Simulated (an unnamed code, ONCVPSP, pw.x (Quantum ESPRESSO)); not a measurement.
# Equation-of-state test of one ONCV potential (lithium (Li))

```
Element                 : lithium
Generator               : ONCVPSP 4.0.1.1 (patched build)
Type                    : optimised norm-conserving Vanderbilt (ONCV)
Functional              : LDA (Perdew-Wang 92)
Relativity              : scalar-relativistic
Frozen core             : [He]
Valence charge          : 1
Reference configuration : 2s1
Partial waves           : 2s: rc 2.90 bohr, ncon 4, nbas 8, qcut 3 1/bohr, 2 projectors, debl 0.6 Ha; p scattering state at 0.43 Ha: rc 2.38 bohr, ncon 4, nbas 9, qcut 3.9 1/bohr, 2 projectors, debl 1.8 Ha; d scattering state at 0.11 Ha: rc 2.28 bohr, ncon 3, nbas 6, qcut 4.9 1/bohr, 2 projectors, debl 1.8 Ha
Local potential         : polynomial inside 1.62 bohr (lpopt 5, dvloc0 2 Ha)
Core correction         : Teter function fitted to the true core (icmod 2), fcfact 0.65
```

Atomic tests: cutoffs needed: 2.2 Ha and 3.3 Ha (the cutoffs (Ha) at which the residual kinetic energy of the hardest occupied pseudo-wave falls to 1 and 0.1 mHa per electron) The cutoffs count occupied waves only; projector 2 of the p channel, the hardest unoccupied one, needs 15 Ha at the loose tolerance.; ghost test: no bound ghost flagged; no localised positive-energy state flagged; largest excitation error: +1.0 meV (all-electron minus pseudo) for 2s0.5, out of 2 test configurations.

Crystal test: bcc Li in pw.x 7.5, no spin, 14³ k-points, Fermi–Dirac smearing 0.01 Ry, cutoffs 50/200 Ry. The reference is all-electron LAPW (unnamed code) with the same functional, mesh and smearing; V0 and B0 come from Birch–Murnaghan fits to the pressures at five volumes. Errors are pseudo minus all-electron; Δ is the rms difference of the E(V) curves that follow from these fits, minima aligned, over ±6 % about the mean V0. Mesh and smearing are coarse, so the numbers serve the comparison and aren't converged zero-temperature values; the lattice is a test structure that the element need not adopt.

```json
{"V (Å³/atom)": "18.133", "P all-electron (GPa)": "0.82", "P pseudo (GPa)": "0.60"}
{"V (Å³/atom)": "18.610", "P all-electron (GPa)": "0.38", "P pseudo (GPa)": "0.18"}
{"V (Å³/atom)": "19.087", "P all-electron (GPa)": "-0.02", "P pseudo (GPa)": "-0.19"}
{"V (Å³/atom)": "19.564", "P all-electron (GPa)": "-0.37", "P pseudo (GPa)": "-0.53"}
{"V (Å³/atom)": "20.041", "P all-electron (GPa)": "-0.69", "P pseudo (GPa)": "-0.83"}
```

All-electron: a0 = 3.366 Å (V0 = 19.06 Å³/atom), B0 = 15.0 GPa.

Pseudopotential: mean pressure error (GPa): -0.18; a0 (Å): 3.352; a0 error (%): -0.40; B0 error (%): -0.9; Δ (meV/atom): 0.7. The largest radius (2.90 bohr) exceeds half the bond length (2.76 bohr), so the spheres overlap, which is one possible source of error among others.

Task: At the middle volume, how do free energy and pressure move when the wave cutoff is lowered (ecutrho kept at four times it)?

Result:

```tsv
cutoff (Ry)	shift of F (meV/atom)	shift of P (GPa)
22	+0.3	+0.00
30	+0.2	+0.00
40	+0.0	+0.00
```

The run at the middle volume (104 k-points, 4 iterations) took about 4.8 s on one core of a shared host (Neoverse-V1, 32 threads, 247 GiB, load 23).
